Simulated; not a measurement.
CaZn2N2 in the CaAl2Si2-type structure was relaxed with 4 functionals in a plane-wave code, cell and atoms free, the symmetry of the start kept (meshes: PBE 12×12×6, r2SCAN 12×12×4, PBEsol 12×12×4, LDA 12×12×4). Simulation only: spin-unpolarised, and no claim that this is the phase found in nature.

The r2SCAN result:
Space group P-3m1 (No. 164). a = 3.440 Å, b = 3.440 Å, c = 5.978 Å, α = 90.00°, β = 90.00°, γ = 120.00°
```
atom  site  symmetry       x       y       z
  Ca    1a      -3m.  0.0000  0.0000  0.0000
  Zn    2d       3m.  0.3333  0.6667  0.6383
   N    2d       3m.  0.3333  0.6667  0.2613
```

The symmetry is P-3m1 (No. 164, trigonal); conventional cell a = 3.440 Å, c = 5.978 Å, 12.25 Å³ an atom. Around Ca lie 6 N at 2.53 Å; around Zn lie 4 N at 2.07–2.25 Å; around N lie 4 Zn at 2.07–2.25 Å and 3 Ca at 2.53 Å.

(1) Order the functionals by the relaxed volume, smallest first.
A. PBE
B. LDA
C. r2SCAN
D. PBEsol

(2) What lattice does PBE give?

(3) What lattice does LDA give?

(4) Held at the r2SCAN cell, what mean stress do LDA and PBE find, and does its sign point to their own minimum?

## Answers

(1) B (11.64 Å³/atom), D (12.07 Å³/atom), C (12.25 Å³/atom), A (12.62 Å³/atom).

(2) a = 3.472 Å, c = 6.044 Å; the volume differs by +3.0 % from r2SCAN's. Ca has 6 N at 2.54 Å; Zn has 4 N at 2.10–2.30 Å; N has 4 Zn at 2.10–2.30 Å and 3 Ca at 2.54 Å.

(3) a = 3.383 Å, c = 5.869 Å; the volume differs by -5.0 % from r2SCAN's. Ca has 6 N at 2.48 Å; Zn has 4 N at 2.04–2.23 Å; N has 4 Zn at 2.04–2.23 Å and 3 Ca at 2.48 Å.

(4) Yes. LDA -6.96 GPa, and its relaxed volume is -5.0 % from r2SCAN's; PBE +3.98 GPa, and its relaxed volume is +3.0 % from r2SCAN's. Compression counts positive, so a positive stress asks for a larger cell.

Wall time of the runs with 5 atoms in the input: LDA single point, 2.5 s; PBE band structure, 3.3 s; PBEsol relaxation, 13 s; LDA relaxation, 14 s; r2SCAN relaxation, 23 s; PBE relaxation, 41 s. They ran on 4 threads of Intel Xeon Platinum 8375C (Ice Lake). Launch command: `dft run input.yaml --threads 4 --pin off --max-ram 7372MiB --backend cpu --events-out ev --progress --plain --runs-dir out`. The times give a sense of scale, and aren't a controlled comparison. The hosts were shared, and the program was a development build.
